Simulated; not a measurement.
Base run

Input (lattice in Å, positions in fractions of it; a bare `kind: paw` takes the build's default datasets)
```yaml
crystal:
  lattice:
    - [2.627779, -0.026551, -0.021919]
    - [-1.336882, 2.318213, -0.038901]
    - [-0.035794, -0.094018, 4.291685]
  atoms:
    - { symbol: O, position: [0.471134, 0.628617, 0.882213] }
    - { symbol: Fe, position: [0.761957, 1.25529, 1.149285], spin: 2.9 }
    - { symbol: Fe, position: [1.089309, 0.977898, 1.655069], spin: -2.9 }
kpoints:
  mp_grid: { grid: [3, 3, 3] }
hamiltonian:
  xc: pbe
  pseudopotentials: { kind: paw }
  hubbard: { sites: [{ species: Fe, l: d, u_eff: 4.0 }] }
scf:
  occupations: { method: fermi_dirac, width: 0.15 }
output:
  forces: true
  stress: true
  eigenvalues: true
magnetization:
  spin_polarized: true
```

The calculation used PBE+U, plane waves, PAW datasets (generated soft set 1).

The cutoff used is 420 eV.

The stress includes the program's correction for the finite plane-wave basis.

The base run takes the build's default projectors for U.

It gives a pressure of 108.86 GPa and an rms force of 6.159 eV/Å.

(1) What changes with orthogonalised all-electron atomic projectors for U?

(2) What changes with atomic projectors for U?

## Answers

(1) The pressure goes up by 0.61 GPa, the forces move by 15.3 meV/Å (rms).

(2) The pressure decreases by 5.82 GPa, the forces move by 129.4 meV/Å (rms).

The k-mesh is coarse, so these values belong to this mesh and can lie far from the converged ones. The cell is a model and need not be the structure known for this compound. With open shells the self-consistent state may not be the lowest one.
